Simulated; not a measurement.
Trial structure of Si2Sn, not yet relaxed:

```cif
data_structure
_symmetry_space_group_name_H-M 'P-3m1'
_symmetry_Int_Tables_number 164
_cell_length_a 3.5923
_cell_length_b 3.5923
_cell_length_c 10.4626
_cell_angle_alpha 90.000
_cell_angle_beta 90.000
_cell_angle_gamma 120.000
_cell_volume 116.93
loop_
_atom_site_label
_atom_site_type_symbol
_atom_site_symmetry_multiplicity
_atom_site_Wyckoff_symbol
_atom_site_fract_x
_atom_site_fract_y
_atom_site_fract_z
_atom_site_occupancy
Si1 Si 2 d 0.66667 0.33333 0.08333 1
Si2 Si 2 d 0.66667 0.33333 0.75000 1
Sn1 Sn 2 d 0.66667 0.33333 0.41667 1
```

The calculation used DFT PBE, scalar-relativistic, plane waves, PAW. Plane waves to 420 eV, a k mesh through Γ of 6×6×2 on the computed 6-atom cell and Gaussian smearing (0.10 eV); no spin polarisation.

The zero of energy is the elements' standard structures at the same level; no fitted shifts are applied. The references include grey tin.

Question: Estimate its pressure, forces and energy as it stands.

Answer: The pressure is 6.7 GPa (the mean over three directions, positive in compression), the largest force is 2.94 eV/Å, and the energy is +0.65 eV/atom against the elements. The shortest distance is 2.71 Å.

Question: Is it a good guess?

Answer: A rough one: relaxing gains about 0.35 eV/atom (the start's value is from the coarse mesh, so the gain is rough) in 19 ionic steps and ends at +0.30 eV/atom on the finer mesh. The symmetry stays P-3m1 (No. 164). The volume per atom grows by 9.2 %, from 19.5 to 21.3 Å³. The shortest distance goes from 2.71 Å (Si–Sn, Si–Si and Sn–Sn) to 2.39 Å (Si–Si). Conventional cell: a = 3.660 Å, c = 11.005 Å. Around Si on its first site lie 3 Si at 2.39 Å, 3 Si at 2.87 Å, 1 Si at 3.06 Å and 1 Sn at 3.22 Å; around Si on its second site lie 3 Si at 2.39 Å and 3 Sn at 2.98 Å; around Sn lie 3 Si at 2.98 Å, 1 Si at 3.22 Å, 3 Sn at 3.37 Å and 6 Sn at 3.66 Å.

The last run used a 12×12×4 mesh (in the run's order of axes) for its 6-atom cell and Gaussian smearing of 0.10 eV. Weakly bound directions are ill-defined at this level, which has no dispersion term. The relaxation can't lower the symmetry of the start, and the grade says only how near the guess is to its own end. Symmetry constrained the relaxation, so the result can be a saddle point. Another cell of Si2Sn relaxed alike, in P-3m1, lies 167 meV/atom lower, so this cell isn't the stable form at this level.

Wall times with 6 atoms in the input, where recorded: PBE single point, 3.1 s; PBE cell relaxation (3 runs), 37 s to 2.4 min each. They ran on one thread of Arm Neoverse V1. Launch command: `dft run input.yaml --threads 1 --pin off --max-ram 2560MiB --backend cpu --events-out ev --progress --plain --runs-dir out`. The times give a sense of scale, and aren't a controlled comparison. The hosts were shared with other jobs. The program was a development build.
